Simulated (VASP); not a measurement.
# Fe, partial densities around the Fermi level: which settings are enough?

Fe, Im-3m (no. 229), 1 atom in the cell. PBEsol, partial densities in energy windows; PAW potentials Fe (PBE set). VASP 6.6.1.

Wanted: states in the windows, as if all were filled within 5 %; shares of the elements in the window within 0.02.

POSCAR:
```
Fe
1.0
   -1.4430000000      1.4430000000      1.4430000000
    1.4430000000     -1.4430000000      1.4430000000
    1.4430000000      1.4430000000     -1.4430000000
Fe
1
Direct
    0.0000000000      0.0000000000      0.0000000000
```

The series start from k mesh: 16 × 16 × 16; Cutoff ENCUT (eV): 500; Smearing SIGMA (eV): 0.05. Each series keeps the choices made before it, and each single choice may use up half of a tolerance. Times cover all steps of a run.

## k mesh

| k mesh | States in the windows, as if all were filled, largest deviation against the largest value | Shares of the elements in the window, largest deviation |
|---|---|---|
| 7 × 7 × 7 | 4.8 % | 0.000 |
| 11 × 11 × 11 | 6.9 % | 0.000 |
| 16 × 16 × 16 | 2.3 % | 0.000 |
| 22 × 22 × 22 (reference) | 0 % | 0.000 |

Chosen: 16 × 16 × 16, the loosest value from which every tighter one stays within half of the tolerance.

## Cutoff ENCUT (eV)

| Cutoff ENCUT (eV) | States in the windows, as if all were filled, largest deviation against the largest value | Shares of the elements in the window, largest deviation |
|---|---|---|
| 300 | 0.5 % | 0.000 |
| 400 | 0 % | 0.000 |
| 500 | 0 % | 0.000 |
| 700 (reference) | 0 % | 0.000 |

Chosen: 300.

## Smearing SIGMA (eV)

| Smearing SIGMA (eV) | States in the windows, as if all were filled, largest deviation against the largest value | Shares of the elements in the window, largest deviation | Time (s) |
|---|---|---|---|
| 0.2 | 1.6 % | 0.000 | 13 |
| 0.05 | 1 % | 0.000 | 13 |
| 0.02 (reference) | 0 % | 0.000 | 13 |

Chosen: 0.2.

These runs use the 16 × 16 × 16 mesh, and narrower widths need denser meshes.

## All choices together

| Input | States in the windows, as if all were filled, largest deviation against the largest value | Shares of the elements in the window, largest deviation |
|---|---|---|
| program defaults, k points 0.5 per Å apart (naive) | 5 % | 0.000 |
| chosen settings | 1.5 % | 0.000 |
| reference settings throughout | 0 % | 0.000 |

The tolerance is met.

Values of the reference run: States in the windows, as if all were filled: 0.5411, 2.35, 0.625, 1.735 electrons a cell; Shares of the elements in the window: 1, 1, 1, 1.

## The input

INCAR.step1:
```
SYSTEM = Fe
ALGO = Normal
EDIFF = 1E-6
ENCUT = 300
GGA = PS
ISMEAR = 0
ISPIN = 2
KPAR = 2
LASPH = .True.
LCHARG = .False.
LMAXMIX = 4
LREAL = .False.
LWAVE = .True.
MAGMOM = 3
NBANDS = 18
NELM = 120
PREC = Accurate
SIGMA = 0.2
```

INCAR.step2, as INCAR.step1 but for:
```
- KPAR = 2
- LWAVE = .True.
+ EINT = -0.25 0.25
+ ISTART = 1
+ LPARD = .True.
+ LWAVE = .False.
+ NBMOD = -3
```

INCAR.step3, as INCAR.step2 but for:
```
- EINT = -0.25 0.25
+ EINT = -1 0
```

INCAR.step4 to INCAR.step5 change the same tag again: EINT = 0 1, 1 2.

KPOINTS:
```
Automatic mesh
0
Gamma
  16 16 16
  0 0 0
```

Commands (each step's output is kept before the next begins):
```
cat potpaw_PBE.64/Fe/POTCAR > POTCAR
cp INCAR.step1 INCAR
mpirun -np 2 vasp_std > vasp.out
cp INCAR.step2 INCAR
mpirun -np 1 vasp_std > vasp.out
cp INCAR.step3 INCAR
mpirun -np 1 vasp_std > vasp.out
cp INCAR.step4 INCAR
mpirun -np 1 vasp_std > vasp.out
cp INCAR.step5 INCAR
mpirun -np 1 vasp_std > vasp.out
```

The chosen input took VASP 6.6.1 13 s on 2 cores (Intel Xeon Platinum 8259CL @ 2.50GHz (Skylake/Cascade Lake)), a shared host.

## An input that fails: window meant from the Fermi level but read as absolute energies

It runs to its end, but against the unchanged starting input it is off by 93 % in the states in the windows, as if all were filled, 0.000 in the shares of the elements in the window.

Changes against the starting input:
```
(steps 2 and 3 and 4 and 5)
- NBMOD = -3
+ NBMOD = -2
```
